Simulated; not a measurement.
# Structure optimisation: carbon, beta-Sn type

Theory: DFT, LDA (PW92), plane waves (420 eV) with PAW, scalar-relativistic. (PAW data from PBE, frozen cores regenerated.)

k-point mesh 17×17×12, Fermi-Dirac smearing 0.1 eV, no spin polarisation. Cell and atoms relax.

Starting structure:

```
C
1.0
    -1.85292    1.85292    1.01169
     1.85292   -1.85292    1.01169
     1.85292    1.85292   -1.01169
C
2
Direct
  0.00000 0.00000 0.00000
  0.75000 0.25000 0.50000
```

Task: What cell does the relaxation end in?

Result: Fd-3m with a = 3.532 Å; 5.51 Å³ per atom against 6.95 at the start (-20.7 %).

The cell has left the beta-Sn structure type; it ends in Fd-3m.

Task: How much energy does the relaxation gain?

Result: 3229.9 meV per atom.

The k-point mesh keeps fewer symmetry operations than the starting structure has, so the cell can leave it.

Cost: the run behind this (2 atoms in its input) took 71 s (wall time) on 2 threads of Arm Neoverse V2. The host was shared, and the program was a development build.
